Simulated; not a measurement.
Ordered cells of (Al,In)As on the zincblende lattice and the end members AlAs and InAs in the same lattice type (22.88 and 28.50 Å³ an atom), all relaxed with r2SCAN; x is the share of In. Simulated, non-magnetic, generated structures, which need not be known phases.

Al₃InAs₄ (R3m, 8 atoms):
Space group R3m:H (No. 160). a = 4.088 Å, b = 4.088 Å, c = 40.122 Å, α = 90.00°, β = 90.00°, γ = 120.00°
```csv
atom,site,symmetry,x,y,z
Al,3a,3m,0.0000,0.0000,0.0025
Al,3a,3m,0.6667,0.3333,0.0833
Al,3a,3m,0.3333,0.6667,0.1644
In,3a,3m,0.0000,0.0000,0.2495
As,3a,3m,0.6667,0.3333,0.0220
As,3a,3m,0.3333,0.6667,0.1030
As,3a,3m,0.0000,0.0000,0.1837
As,3a,3m,0.6667,0.3333,0.2750
```

Al₃InAs₄ (Pmm2, 8 atoms):
Space group Pmm2 (No. 25). a = 4.085 Å, b = 8.177 Å, c = 5.779 Å, α = 90.00°, β = 90.00°, γ = 90.00°
```json
{"atom": "Al", "site": "2g", "symmetry": "m..", "x": "0.0000", "y": "0.7575", "z": "0.9999"}
{"atom": "As", "site": "2h", "symmetry": "m..", "x": "0.5000", "y": "0.7634", "z": "0.2394"}
{"atom": "Al", "site": "1c", "symmetry": "mm2", "x": "0.5000", "y": "0.0000", "z": "0.4993"}
{"atom": "As", "site": "1a", "symmetry": "mm2", "x": "0.0000", "y": "0.0000", "z": "0.7423"}
{"atom": "In", "site": "1d", "symmetry": "mm2", "x": "0.5000", "y": "0.5000", "z": "0.4995"}
{"atom": "As", "site": "1b", "symmetry": "mm2", "x": "0.0000", "y": "0.5000", "z": "0.7803"}
```

Al₂InAs₃ (Imm2, 6 atoms):
Space group Imm2 (No. 44). a = 4.107 Å, b = 12.327 Å, c = 5.820 Å, α = 90.00°, β = 90.00°, γ = 90.00°

| atom | site | symmetry | x | y | z |
| --- | --- | --- | --- | --- | --- |
| Al | 4d | m.. | 0.5000 | 0.1688 | 0.5000 |
| As | 4d | m.. | 0.0000 | 0.1752 | 0.2632 |
| In | 2a | mm2 | 0.0000 | 0.0000 | 0.0011 |
| As | 2b | mm2 | 0.5000 | 0.0000 | 0.7226 |

AlInAs₂ (P-4m2, 4 atoms):
Space group P-4m2 (No. 115). a = 4.161 Å, b = 4.161 Å, c = 5.889 Å, α = 90.00°, β = 90.00°, γ = 90.00°

| atom | site | symmetry | x | y | z |
| --- | --- | --- | --- | --- | --- |
| Al | 1a | -4m2 | 0.0000 | 0.0000 | 0.0000 |
| As | 2g | 2mm. | 0.0000 | 0.5000 | 0.2285 |
| In | 1c | -4m2 | 0.5000 | 0.5000 | 0.5000 |

AlIn₂As₃ (I-4m2, 6 atoms):
Space group I-4m2 (No. 119). a = 4.210 Å, b = 4.210 Å, c = 17.912 Å, α = 90.00°, β = 90.00°, γ = 90.00°
```tsv
atom	site	symmetry	x	y	z
Al	2a	-4m2	0.0000	0.0000	0.0000
As	4f	2mm.	0.5000	0.0000	0.4258
In	4e	2mm.	0.0000	0.0000	0.3374
As	2c	-4m2	0.0000	0.5000	0.2500
```

AlIn₃As₄ (P-4m2, 8 atoms):
Space group P-4m2 (No. 115). a = 4.239 Å, b = 4.239 Å, c = 11.996 Å, α = 90.00°, β = 90.00°, γ = 90.00°

| atom | site | symmetry | x | y | z |
| --- | --- | --- | --- | --- | --- |
| Al | 1a | -4m2 | 0.0000 | 0.0000 | 0.0000 |
| As | 2g | 2mm. | 0.0000 | 0.5000 | 0.1097 |
| In | 2f | 2mm. | 0.5000 | 0.5000 | 0.2407 |
| As | 2g | 2mm. | 0.5000 | 0.0000 | 0.3703 |
| In | 1d | -4m2 | 0.0000 | 0.0000 | 0.5000 |

| cell | x | energy above the end members (meV/atom) | volume against the straight line (%) |
| --- | --- | --- | --- |
| Al₃InAs₄ (R3m, 8 atoms) | 0.250 | +21 | -0.4 |
| Al₃InAs₄ (Pmm2, 8 atoms) | 0.250 | +9 | -0.6 |
| Al₂InAs₃ (Imm2, 6 atoms) | 0.333 | +5 | -0.8 |
| AlInAs₂ (P-4m2, 4 atoms) | 0.500 | +15 | -0.8 |
| AlIn₂As₃ (I-4m2, 6 atoms) | 0.667 | +14 | -0.6 |
| AlIn₃As₄ (P-4m2, 8 atoms) | 0.750 | +14 | -0.5 |

The energies are static r2SCAN values for these orderings, counted from the weighted end members.

Time and hardware: 33 timed runs behind this (inputs of 2 to 8 atoms) took 0.92 s to 2.5 min of wall time each (median 23 s), on 2 to 4 threads of various AMD EPYC and Arm Neoverse processors. Of these: r2SCAN single point (8 runs), 1.4 to 56 s each; r2SCAN relaxation (8 runs), 4.5 s to 1.9 min each. Launch command of the longest: `dft run input.yaml --threads 2 --pin off --max-ram 20275MiB --backend cpu --events-out ev --progress --plain --runs-dir out`. This isn't a like-for-like benchmark. The hosts were shared, so the times are rough. The program was a development build.
